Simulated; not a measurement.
input.yaml

```yaml
crystal:
  lattice:
    - [4.863828241, 0.0, 0.0]
    - [-2.4319141205, 4.2121988164, 0.0]
    - [0.0, 0.0, 2.7308082342]
  atoms:
    - { symbol: Ta, position: [1.0, 1.0, 0.0] }
    - { symbol: Ta, position: [0.3333333333, 0.6666666667, 0.5] }
    - { symbol: Ta, position: [0.6666666667, 0.3333333333, 0.5] }
hamiltonian:
  xc: pbe
  pseudopotentials:
    kind: paw
    paw:
      Ta: "pseudopotentials/Ta.paw"
basis:
  ecutwfc: 420
  fft_grid_basis: typed
kpoints:
  mp_grid: { grid: [9, 9, 13], shift: [0, 0, 0] }
magnetization:
  spin_polarized: false
scf:
  occupations: { method: fermi_dirac, width: 0.1 }
  lower_state_search: "off"
output:
  stress: true
```

Output

```
Engine: dft, x86_64-unknown-linux-gnu
Pseudopotentials: kind: paw
Pseudopotential: Ta, paw, valence charge 13, recommended cutoff 420 eV (normal) 
Functional definition: PBE
  parameter kappa = 0.804
  parameter beta = 0.06672455060314922
  exchange = pbe_x(kappa = kappa, mu = beta*pi^2/3)
  correlation = pbe_c(beta = beta)
Crystal: 3 atoms, lattice volume = 55.947 Å³
Basis set: ecut = 420 eV, 1107 PW (Γ)
Bands: 24, of which v1, the nominal top of the filled ones, is band 20 counted from 1 (19 counted from 0)
Symmetry: 24 space group operations
Space group: P6/mmm (ITA 191), of the structure as read, at distance tolerance 3.8e-5 Å
k-points: 84 of 1053
Non-local potential: Ta, projectors of the file, l = 0: 3, l = 1: 2, l = 2: 2, l = 3: 1
PAW form: soft (Blöchl's): semilocal exchange-correlation on the pseudo side does not see the compensation charge
PAW one-centre angular grid: Ta, 590 points (default); XC on 64 Gauss nodes
Initial density: superposition of atomic densities (neutral atoms: chi_scale 0, normalization atom), corrected by the library's trained network
Initial wavefunctions: pseudopotential atomic-orbital guess
Functional: x = pbe(κ = 0.804, μ = 0.2195149727645171), c = pbe(β = 0.06672455060314922)
SCF iter   1: F=—  HF=-29796.144867 eV  |F-HF|=—  |Δ(HF+E_count)|=         —  Δρ=1.00e-2  dr2=9.24e-2  ethr=1.77e-3  ⟨swp⟩=4.8  Hψ=8341  notcnv=0
SCF iter   2: F=—  HF=-29796.138380 eV  |F-HF|=—  |Δ(HF+E_count)|=   6.49e-3  Δρ=6.49e-3  dr2=4.94e-2  ethr=2.37e-4  ⟨swp⟩=1.0  Hψ=2688  notcnv=0
SCF iter   3: F=—  HF=-29796.131797 eV  |F-HF|=—  |Δ(HF+E_count)|=   6.58e-3  Δρ=1.01e-3  dr2=7.61e-4  ethr=1.27e-4  ⟨swp⟩=2.0  Hψ=2483  notcnv=0
SCF iter   4: F=—  HF=-29796.131715 eV  |F-HF|=—  |Δ(HF+E_count)|=   8.15e-5  Δρ=2.10e-4  dr2=1.62e-5  ethr=1.95e-6  ⟨swp⟩=2.0  Hψ=2660  notcnv=0
SCF iter   5: F=—  HF=-29796.131714 eV  |F-HF|=—  |Δ(HF+E_count)|=   7.23e-7  Δρ=3.80e-5  dr2=7.26e-7  ethr=4.16e-8  ⟨swp⟩=2.5  Hψ=3047  notcnv=0
SCF iter   6: F=-29796.131714 eV  HF=-29796.131714 eV  |F-HF|=8.19e-10  |Δ(HF+E_count)|=   1.14e-7  Δρ=6.92e-6  dr2=1.07e-8  ethr=2.56e-10  ⟨swp⟩=4.9  Hψ=7340  notcnv=0
SCF 1 converged in 6 iterations: F = -29796.131714 eV  dr2 = 1.07e-8
SCF converged after 6 iterations
Free energy (F): -29796.131714 eV
Harris-Foulkes:  -29796.131714 eV  (|F-HF|=8.19e-10)
Internal energy: -29796.027232 eV  (E = F + TS)
E sigma→0 (E₀):  -29796.079473 eV
Entropy (-TS):   -0.104483 eV (-34.828 meV/atom)
Fermi energy:    18.213219 eV
--- Per-component energies (eV) ---
  E_band       = -339.429567
  E_kinetic    = 1095.981676
  E_local      = -1719.342149  (includes V_loc(G=0)·N_el)
  E_nonlocal   = 44.348129
  E_hartree    = 594.548513
  E_xc         = -654.518638
  E_vxc        = -610.999044  (∫ρ·V_xc dr)
  E_paw        = -25189.658679  (= ΣΔE_a)
  E_vpaw       = -338.515088  (= ΣTr[D̂ρ^β])
  E_aug_tail   = 0.000457  (compensation charges beyond the density's cutoff)
  E_ewald      = -3967.386541
  E_smearing   = -0.104483  (= −TS)
  E_closure    = -0.000000  (closes the sum)
  Σ components = -29796.131714   (vs F -29796.131714, Δ=0.00e0)
--- Stress (GPa, compression-positive) ---
        0.061117       0.000000       0.000000
        0.000000       0.061117       0.000000
        0.000000       0.000000      -0.155023
  P = ⅓ Tr σ = -0.0109 GPa (-0.109 kbar)
```

Launched by

```sh
dft run input.yaml --threads 1 --pin off --max-ram 3584MiB --backend cpu --events-out ev --progress --plain --runs-dir out
```

On 1 thread of Intel(R) Xeon(R) Platinum 8259CL CPU @ 2.50GHz (Skylake/Cascade Lake) (shared host) this took about 8.7 s of wall time and 7.3 s of CPU time.
